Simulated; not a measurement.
Structure relaxation of HfS3

Level of theory: DFT r2SCAN, scalar-relativistic, plane waves, PAW. Cutoff 500 eV, Γ-centred k mesh, Gaussian smearing, no spin polarisation in the final step.

A relaxed cell is given with its space group left out.

```
CELL_PARAMETERS angstrom
4.08338 0.00000 0.00000
0.00000 4.08338 0.00000
0.00000 0.00000 4.08338
ATOMIC_POSITIONS crystal
Hf 0.00000 0.00000 0.00000
S 0.00000 0.50000 0.50000
S 0.50000 0.00000 0.50000
S 0.50000 0.50000 0.00000
```

The zero of energy is the elements' standard structures at the same level; no fitted shifts are applied.

Task: What space group does it have?

Result: Pm-3m (No. 221). Conventional cell: a = 4.083 Å. Around Hf lie 12 S at 2.89 Å; S has 4 Hf at 2.89 Å and 8 S at 2.89 Å.

Task: How far does it lie from the elements in energy?

Result: -0.01 eV/atom.

Task: Is it a metal?

Result: Yes, bands cross the Fermi level on the 12×12×12 mesh.

The final run used a 12×12×12 mesh on its 4-atom cell and 0.10 eV smearing. The k mesh leaves about 4 meV/atom of noise in metals. Spin–orbit coupling is left out. The cell came from a trial start, so HfS3 may not exist in this structure.

Cost: 3 runs of about 1.6 core-minutes in all, on Arm Neoverse V2 (shared hosts).